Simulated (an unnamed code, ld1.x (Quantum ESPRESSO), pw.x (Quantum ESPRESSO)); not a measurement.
Equation-of-state test of one TM potential (Ag)

ld1.x (Quantum ESPRESSO) 7.5 input, shortened:

```
&input
   title='Ag', zed=47., rel=1, dft='PBESOL', iswitch=3,
   config='[Kr] 4d10 5s1 5p0'
 /
 &inputp
   pseudotype=2, tm=.true., lloc=-1, rcloc=2.60,
   nlcc=.true.
 /
3
5S  1  0   1.00   0.00  2.70  2.70  0.0
5P  2  1   0.00   0.00  3.65  3.65  0.0
4D  3  2  10.00   0.00  1.60  1.60  0.0
 &test
   configts(1)='4d10 5s1 5p0'
 /
```

Atomic tests: cutoffs needed: 70 Ry and 100 Ry (the cutoffs (Ry, on a coarse ladder) from which the occupation-weighted sum of valence levels, in a spherical-Bessel basis at the reference potential, stays within 10 and 1 mRy of its value at 400 Ry); ghost test: no extra level below or beside the all-electron valence levels (s, p, d, f tested) (spherical-Bessel basis up to 400 Ry, 20 bohr box); configuration tests: 1 of 7 tests not solved or not reliable.

Crystal test: diamond Ag in pw.x 7.5, no spin, 8³ k-points, Fermi–Dirac smearing 0.01 Ry, cutoffs 120/480 Ry. The reference is all-electron LAPW (unnamed code) with the same functional, mesh and smearing; V0 and B0 come from Birch–Murnaghan fits to the pressures at five volumes. Errors are pseudo minus all-electron; Δ is the rms difference of the E(V) curves that follow from these fits, minima aligned, over ±6 % about the mean V0. Mesh and smearing are coarse, so the numbers serve the comparison and aren't converged zero-temperature values; the lattice is a test structure that the element need not adopt.

| V (Å³/atom) | P all-electron (GPa) | P pseudo (GPa) |
| --- | --- | --- |
| 26.120 | 2.46 | 4.13 |
| 26.808 | 1.13 | 2.61 |
| 27.495 | 0.00 | 1.32 |
| 28.182 | -0.95 | 0.22 |
| 28.870 | -1.76 | -0.71 |

All-electron: a0 = 6.037 Å (V0 = 27.50 Å³/atom), B0 = 41.5 GPa.

Pseudopotential: mean pressure error (GPa): +1.34; a0 (Å): 6.097; a0 error (%): +1.00; B0 error (%): -3.1; Δ (meV/atom): 7.5. The largest radius (3.65 bohr) exceeds half the bond length (2.47 bohr), so the spheres overlap, which is one possible source of error among others. This is a poor potential for the solid. Atomic configuration tests: 1 of 7 tests not solved or not reliable.

Task: At the middle volume, how do free energy and pressure move when the wave cutoff is lowered (ecutrho kept at four times it)?

Result:

```csv
cutoff (Ry),shift of F (meV/atom),shift of P (GPa)
54,+1026.9,-38.89
72,+25.6,-1.02
96,+10.5,-0.18
```

The run at the middle volume (29 k-points, 9 iterations) took about 73 s on one core of a shared host (Neoverse-V1, 32 threads, 247 GiB, load 14).
